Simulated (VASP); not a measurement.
The system is CuW3.

```
Cu W
1.0
     0.00000    3.26300    3.26300
     3.26300    0.00000    3.26300
     3.26300    3.26300    0.00000
Cu W
1 3
Direct
  0.00000 0.00000 0.00000
  0.50000 0.50000 0.50000
  0.25000 0.25000 0.25000
  0.75000 0.75000 0.75000
```

The cell was built by a generator and needn't be a form met in nature.

```yaml
Program: VASP 6.6.1
Task: relaxation of cell and atoms
Functional: PBE
Potentials_or_basis: VASP PAW PBE potentials, release 64 (Cu, W_sv)
Cutoff: 600 eV
k_mesh: 4 × 4 × 4
Occupations: gaussian, width 0.1 eV
Spin: no spin polarisation
```

At the start: pressure -24.5 GPa; volume 17.37 Å³/atom.

Task: Where does the relaxation end?

Result: Over 5 steps the energy falls by 177.3 meV/atom and the volume is 15.30 Å³/atom (-11.9 %); space group Fm-3m (No. 225, to 0.05 Å).

The path:
| step | energy change (eV) | largest force (eV/Å) | pressure (GPa) | volume (Å³) |
| --- | --- | --- | --- | --- |
| 1 | 0.0000 | 0.0000 | -24.48 | 69.48 |
| 2 | 4.2081 | 0.0000 | 132.46 | 46.07 |
| 3 | -0.6997 | 0.0000 | -3.43 | 62.07 |
| 4 | -0.7081 | 0.0000 | -1.11 | 61.48 |
| 5 | -0.7090 | 0.0000 | 0.05 | 61.21 |

Final structure:
```xyz
4
Lattice="0.0000 3.1279 3.1279 3.1279 0.0000 3.1279 3.1279 3.1279 0.0000" Properties=species:S:1:pos:R:3 pbc="T T T"
Cu    0.0000    0.0000    0.0000
W     3.1279    3.1279    3.1279
W     1.5640    1.5640    1.5640
W     4.6919    4.6919    4.6919
```

Caveat: the k mesh is coarse (spacing up to 0.42 Å⁻¹), so the values aren't converged.

The PBE cell relaxation behind this (4 atoms in its input) took 1.9 min of wall time on one MPI rank of Intel Xeon Platinum 8488C (Sapphire Rapids). Command: `mpirun -np 1 vasp_std > vasp.out`. The host was shared with other jobs.
